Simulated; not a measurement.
## Pt2Cl: competing structures

Computed with an electronic-structure code, DFT PBE, scalar-relativistic, plane waves, PAW. All cells share a 420 eV cutoff and Γ-centred k meshes spaced at most about 0.3 Å⁻¹ (about 0.25 or finer for metals, 2π included). No spin polarisation.

The zero of energy is the elements' standard structures at the same level (Cl₂ as a molecule); no fitted shifts are applied.

All energies are static (0 K, no zero-point motion). Larger cells and other orderings weren't all tried, so the list isn't exhaustive. Weakly bound directions are ill-defined at this level, which has no dispersion term (P3m1), and this can change margins and order among such cells. These runs have no spin–orbit coupling, which can matter for Pt. In P6/mmm at 16.9 Å³/atom, R-3m, P3m1, P-62m, I4/mmm and others an odd number of electrons in the primitive cell allows no gap without spin; a larger cell or a magnetic state could open one. A magnetic state wasn't ruled out in cells without spin, among them P6/mmm at 16.9 Å³/atom, R-3m, P3m1, P-62m, I4/mmm and others.

Invented guesses were relaxed alike, and ends that match in structure were merged. ΔE counts from the first row. Coordination counts Cl atoms around Pt (those within 1.25 times the shortest such distance or 1.15 times the sum of covalent radii; a plus sign parts nearer from farther groups; the shortest distance is added where it is long for a bond; a slash parts the counts of unlike sites). The ends were matched against large subsets of the Crystallography Open Database and the Materials Project, so a missing match doesn't prove that a structure is unreported.

| # | reached from | type and space group | atoms | Å³/atom | coordination | ΔE (meV/atom) | gap on mesh (eV) | in databases |
| --- | --- | --- | --- | --- | --- | --- | --- | --- |
| 1 | random cell | P6/mmm (No. 191) | 3 | 16.9 | Pt 1 | 0 | 0.00 | no match |
| 2 | a relaxed cell, shaken at random and relaxed again | R-3m (No. 166) | 3 | 16.7 | Pt 1 | 28 | 0.00 | no match |
| 3 | random cell | P3m1 (No. 156) | 3 | 18.2 | Pt 1/3+3 from 3.8 Å | 99 | 0.00 | no match |
| 4 | Fe2P type (P-62m) | P-62m (No. 189) | 9 | 18.4 | Pt 1/2 | 319 | 0.00 | no match |
| 5 | MoSi2 (C11b) type (I4/mmm) | I4/mmm (No. 139) | 3 | 18.9 | Pt 5 from 3.1 Å | 366 | 0.00 | no match |
| 6 | AlB2 type (P6/mmm) | P6/mmm (No. 191) | 3 | 17.3 | Pt 6 from 3.0 Å | 538 | 0.00 | no match |

The lowest: Space group P6/mmm (No. 191), hexagonal, a = 2.800 Å, c = 7.460 Å. Around Pt lie 1 Cl at 2.46 Å, 1 Pt at 2.55 Å and 6 Pt at 2.80 Å; around Cl lie 2 Pt at 2.46 Å and 6 Cl at 2.80 Å. Its energy over the elements is +0.21 eV/atom. It can't be a ground state, since the elements alone are lower. An observed structure of this formula, if there is one, may be missing.

```cif
data_structure
_symmetry_space_group_name_H-M 'P6/mmm'
_symmetry_Int_Tables_number 191
_cell_length_a 2.8000
_cell_length_b 2.8000
_cell_length_c 7.4604
_cell_angle_alpha 90.000
_cell_angle_beta 90.000
_cell_angle_gamma 120.000
_cell_volume 50.65
loop_
_atom_site_label
_atom_site_type_symbol
_atom_site_symmetry_multiplicity
_atom_site_Wyckoff_symbol
_atom_site_fract_x
_atom_site_fract_y
_atom_site_fract_z
_atom_site_occupancy
Pt1 Pt 2 e 0.00000 0.00000 0.32934 1
Cl1 Cl 1 a 0.00000 0.00000 0.00000 1
```

The second: Space group R-3m (No. 166), trigonal, a = 2.850 Å, c = 21.317 Å. Pt has 1 Cl at 2.41 Å and 9 Pt at 2.82–2.85 Å; around Cl lie 2 Pt at 2.41 Å and 6 Cl at 2.85 Å. Counting Cl atoms around Pt, the first and the second both have Pt 1. Cells relaxed within their symmetry can be saddle points. Some types were kept out of the candidates beforehand, so the set may lack a known form.
